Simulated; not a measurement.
AlGaP2 as one 4-atom ordering on the zincblende lattice was relaxed with r2SCAN, strained in 2 ways (changes of length per length), its atoms relaxed again with r2SCAN, and run with HSE06. No spin polarisation and no zero-point or thermal motion; the cell was built from a prototype and may be hypothetical.

Xy shear, engineering strain (angle) +2.32 %. Input:
```yaml
crystal:
  lattice:
    - [3.8678918866, 0.0448675459, 0.0]
    - [0.0448675459, 3.8678918866, 0.0]
    - [0.0, 0.0, 5.4586812611]
  atoms:
    - { symbol: Al, position: [0.0, 0.0, 0.0] }
    - { symbol: P, position: [0.0, 0.5, 0.2498138054] }
    - { symbol: Ga, position: [0.5, 0.5, 0.5] }
    - { symbol: P, position: [0.5, 0.0, 0.7501861946] }
kpoints:
  mp_grid: { grid: [4, 4, 4] }
  band_path:
    path:
      - [0.0, 0.0, 0.0]
      - [0.0, 0.5, 0.0]
      - [0.5, 0.5, 0.0]
      - [0.0, 0.0, 0.5]
      - [0.0, 0.5, 0.5]
      - [0.5, 0.5, 0.5]
      - [0.45, 0.45, 0.0]
      - [0.0, 0.0, 0.05]
    npoints: 1
hamiltonian:
  xc: hse06
scf:
  occupations: { method: fixed }
  n_extra_bands: 5
output:
  forces: true
  stress: true
  eigenvalues: true
```

Main results, then levels in eV from the Fermi energy at the points of the path (names of the unstrained zone, bands numbered from 0):
```
Crystal: 4 atoms, lattice volume = 81.654 Å³
Basis set: ecut = 420 eV, 1591 PW (Γ)
Symmetry: 4 space group operations
Space group: C222 (ITA 21)
k-points: 21 of 64 (time reversal used)
Free energy (F): -5835.972736 eV
Fermi energy:    5.599648 eV
--- Forces (eV/Å), atoms counted from 1 ---
  atom   1  Al      0.00000      0.00000      0.00000
  atom   2  P       0.00000      0.00000    -0.05262
  atom   3  Ga      0.00000      0.00000      0.00000
  atom   4  P       0.00000      0.00000      0.05262
--- Stress (GPa, compression-positive) ---
        0.578007      -0.867339       0.000000
       -0.867339       0.578007       0.000000
        0.000000       0.000000      -0.028393
  P = ⅓ Tr σ = 0.3759 GPa (3.759 kbar)
```
```tsv
point	band_8	band_9	band_10	band_11	band_12	band_13	band_14	band_15
Γ	-2.680	-2.666	-0.127	-0.075	0.000	2.292	2.619	3.668
X	-4.945	-3.411	-3.362	-1.211	-1.133	4.226	4.346	6.652
M	-6.076	-2.732	-2.721	-2.556	-2.553	2.163	2.306	2.366
Z	-3.154	-1.827	-1.789	-1.538	-1.493	3.054	3.398	4.748
R	-6.395	-1.187	-1.167	-0.961	-0.958	2.533	3.504	5.368
A	-5.719	-3.780	-3.611	-3.389	-3.388	5.240	5.271	6.171
(0.450,0.450,0)	-5.985	-2.836	-2.800	-2.515	-2.509	2.303	2.359	2.579
(0,0,0.050)	-2.669	-2.655	-0.154	-0.147	-0.029	2.279	2.677	3.726
```

The HSE06 gap is indirect, 2.16 eV (Γ to M), below the direct gap of 2.29 eV at Γ. (Of the valleys that strain may split, one alone was solved off the mesh, so this is an upper bound.) With the atoms held, the mean pressure is +0.4 GPa (compression positive). (The program warns that its thresholds are loose for a hybrid's stress.)

Uniaxial -4.15 % along z, other directions held. These blocks change:
```yaml
crystal:
  lattice:
    - [3.8678918866, 0.0, 0.0]
    - [0.0, 3.8678918866, 0.0]
    - [0.0, 0.0, 5.2321459887]
  atoms:
    - { symbol: Al, position: [0.0, 0.0, 0.0] }
    - { symbol: P, position: [0.0, 0.5, 0.2494504583] }
    - { symbol: Ga, position: [0.5, 0.5, 0.5] }
    - { symbol: P, position: [0.5, 0.0, 0.7505495417] }
```

```
Crystal: 4 atoms, lattice volume = 78.276 Å³
Basis set: ecut = 420 eV, 1529 PW (Γ)
Symmetry: 8 space group operations
Space group: P-4m2 (ITA 115)
k-points: 18 of 64 (time reversal used)
Free energy (F): -5835.916902 eV
Fermi energy:    6.120619 eV
--- Forces (eV/Å), atoms counted from 1 ---
  atom   1  Al      0.00000      0.00000      0.00000
  atom   2  P       0.00000      0.00000    -0.06018
  atom   3  Ga      0.00000      0.00000      0.00000
  atom   4  P       0.00000      0.00000      0.06018
--- Stress (GPa, compression-positive) ---
        3.755417       0.000000       0.000000
        0.000000       3.755417       0.000000
        0.000000       0.000000       5.906362
  P = ⅓ Tr σ = 4.4724 GPa (44.724 kbar)
```
```tsv
point	band_8	band_9	band_10	band_11	band_12	band_13	band_14	band_15
Γ	-3.062	-3.062	-0.182	-0.182	0.000	2.004	2.350	3.903
X	-5.029	-3.473	-3.408	-1.509	-1.446	4.017	4.087	6.942
M	-6.408	-2.717	-2.717	-2.687	-2.675	2.195	2.195	2.449
Z	-3.046	-2.109	-2.109	-1.793	-1.793	2.799	3.148	4.785
R	-6.679	-1.429	-1.296	-1.041	-0.878	2.611	3.552	5.173
A	-5.962	-4.042	-3.850	-3.642	-3.642	5.538	5.538	6.701
(0.450,0.450,0)	-6.294	-2.831	-2.784	-2.669	-2.637	2.221	2.406	2.623
(0,0,0.050)	-3.050	-3.050	-0.213	-0.213	-0.069	1.987	2.406	3.971
```

The HSE06 gap is indirect, 1.99 eV (Γ to Γ–Z (0.10 of the way from Γ)), below the direct gap of 2.00 eV at Γ. (Of the valleys that strain may split, one alone was solved off the mesh, so this is an upper bound.) Least and direct gap differ so little that the kind isn't settled. With the atoms held, the mean pressure is +4.5 GPa (compression positive). The stress of a hybrid is loosely converged here.

The meshes of the hybrids are coarse, so their gaps aren't converged to the digits shown.

Timing: of two timed runs behind this (HSE06 single point; inputs of 4 atoms), the shorter needed 35 s of wall time and the longer 40 s, on 4 threads (processor not recorded). The program was a development build.
